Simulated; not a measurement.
# 5 guesses for CdO5 and where they end

The calculation used DFT PBE, scalar-relativistic, plane waves, PAW. All cells share a 420 eV cutoff and Γ-centred k meshes spaced at most about 0.3 Å⁻¹ (about 0.25 or finer for metals, 2π included). Collinear spin in cells that started with moments and kept them past the coarse steps, no spin elsewhere.

Each guess was relaxed in cell and atoms at zero pressure, within the symmetry of its start. All energies are static (0 K, no zero-point motion). Coordination counts O atoms around Cd (those within 1.25 times the shortest such distance or 1.15 times the sum of covalent radii; the shortest distance is added where it is long for a bond).

```tsv
guess	made from	start group	V start (Å³/atom)	end group	V end (Å³/atom)	coordination at the end	gap on mesh (eV)	largest moment (μB)	E over the lowest end (meV/atom)
1	Mg5In type	P-62m	14.1	P-62m	11.1	Cd 12 from 2.5 Å	0	1.6	698
2	ZrCu5 type	F-43m	11.6	F-43m	10.1	Cd 16 from 2.6 Å	0	1.5	805
3	random cell	P6/mmm	11.0	P6/mmm	22.4	Cd 6	0	0.6	0
4	random cell	P6/mmm	13.9	?	?	?	?	?	?
5	Li5Mg type	P-6m2	15.4	P-6m2	16.3	Cd 6	0	1.9	743
```

Guess 4 as it starts:

```cif
data_structure
_symmetry_space_group_name_H-M 'P6/mmm'
_symmetry_Int_Tables_number 191
_cell_length_a 4.1098
_cell_length_b 4.1098
_cell_length_c 5.7131
_cell_angle_alpha 90.000
_cell_angle_beta 90.000
_cell_angle_gamma 120.000
_cell_volume 83.57
loop_
_atom_site_label
_atom_site_type_symbol
_atom_site_symmetry_multiplicity
_atom_site_Wyckoff_symbol
_atom_site_fract_x
_atom_site_fract_y
_atom_site_fract_z
_atom_site_occupancy
Cd1 Cd 1 b 0.00000 0.00000 0.50000 1
O1 O 2 c 0.33333 0.66667 0.00000 1
O2 O 3 g 0.50000 0.00000 0.50000 1
```

Problem. Predict the end of this guess and its energy over the lowest end.

Solution. It ends in space group P6/mmm (No. 191), with a = 4.622 Å, c = 4.368 Å, 13.5 Å³/atom and no gap; its coordination is Cd 6, with moments up to 1.8 μB. It lies 0.81 eV/atom over the lowest end, within the noise of guess 2 and so the highest of the set. Counting O atoms around Cd, this end and the lowest (guess 3) both have Cd 6. The lowest (guess 3) holds O–O pairs (shortest 1.22 Å, as in O₂); in this end the shortest O–O distance is 2.31 Å.

```xyz
6
Lattice="4.6224 0.0000 0.0000 -2.3112 4.0031 0.0000 0.0000 0.0000 4.3676" Properties=species:S:1:pos:R:3 pbc="T T T"
Cd    0.0000    0.0000    2.1838
O     0.0000    2.6688    0.0000
O     2.3112    1.3344    0.0000
O     2.3112    0.0000    2.1838
O    -1.1556    2.0016    2.1838
O     1.1556    2.0016    2.1838
```

The zero of energy is the elements' standard structures at the same level (O₂ as a molecule); no fitted shifts are applied.

Problem. Is the lowest end bound against the elements?

Solution. No: its formation energy is +0.52 eV/atom. It can't be a ground state, since the elements alone are lower.

For metals, differences of a few meV/atom aren't resolved. No dispersion correction is applied, so the spacing and binding between layers, chains or molecules are poorly described (P6/mmm at 22.4 Å³/atom, P-6m2, P6/mmm at 13.5 Å³/atom), and this can change margins and order among such cells. Another magnetic order may lie lower. Cells relaxed within their symmetry can be saddle points. A lower structure may well exist outside this small set. Some types were kept out of the candidates beforehand, so the set may lack a known form.

The large energy gap between guess 3 and the other ends follows oxygen–oxygen bonding rather than cadmium coordination: guesses 3, 4 and 5 all finish with Cd 6, yet only guess 3 is low. Cadmium has two valence electrons to give and a filled, deep 4d shell, so it can't turn five oxygens into closed-shell oxide ions. In guess 4, where the oxygens stay apart, the shortfall must leave holes in the O 2p bands, in keeping with the missing gap and the large moments. Guesses 1, 2 and 5 probably suffer the same way. Forming O₂-like pairs in guess 3 relieves much of this electron deficiency through strong covalent bonds.

Even so, the positive formation energy doesn't mean that Cd–O bonding is unfavourable. Rocksalt CdO is well known to be bound against the elements, so CdO plus free O₂ would be a lower-energy way to hold the same atoms. Guess 3 thus seems to gain its O–O bonds without achieving the favourable ionic bonding of CdO, and its energy is no measure of cadmium's affinity for oxygen.

Run times: 5 of the runs behind this (PBE cell relaxation; inputs of 6 atoms) took 65 s to 6 min of wall time each (median 2.4 min), on one thread of Intel Xeon at 2.7 GHz. Launch command: `dft run input.yaml --threads 1 --pin off --max-ram 2560MiB --backend cpu --events-out ev --progress --plain --runs-dir out`. The hosts were shared, so the times are rough. The program was a development build.
